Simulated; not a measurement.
**ZrCu: the effect of target pressure**

The system is ZrCu.

```xyz
2
Lattice="0.0000 2.9160 2.9160 2.9160 0.0000 2.9160 2.9160 2.9160 0.0000" Properties=species:S:1:pos:R:3 pbc="T T T"
Zr    0.0000    0.0000    0.0000
Cu    1.4580    1.4580    1.4580
```

The cell was built by a generator and needn't be a form met in nature.

Alike in all runs:

```yaml
Program: an electronic-structure code
Task: relaxation of cell and atoms
Functional: PBE
Potentials_or_basis: built-in PAW
Cutoff: "420 eV (not typed: the program's choice for these potentials)"
k_mesh: 8 × 8 × 8
Occupations: fermi-dirac, width 0.05 eV
Spin: no spin polarisation
```

Each run relaxes the cell or the atoms first.

```tsv
target pressure	target pressure	relaxed volume (Å³/atom)
10 GPa	10 GPa	22.07
20 GPa	20 GPa	20.35
30 GPa	30 GPa	?
```

**Question.** What does the run with target pressure 30 GPa give?

**Answer.** Relaxed volume 19.11 Å³/atom.

Caveats: the plane-wave basis is chosen anew once the cell has moved, so the energies of steps on either side of that aren't comparable; the volume moved by over 15 % (some runs).

Timing: 3 timed runs behind this (PBE cell relaxation; inputs of 2 atoms) took 11 to 14 s of wall time each, on 2 threads of Arm Neoverse V1. Launch command: `dft run input.yaml --threads 2 --pin off --max-ram 5632MiB --backend cpu --events-out ev --progress --plain --runs-dir out`. The hosts were shared, and the program was a development build.
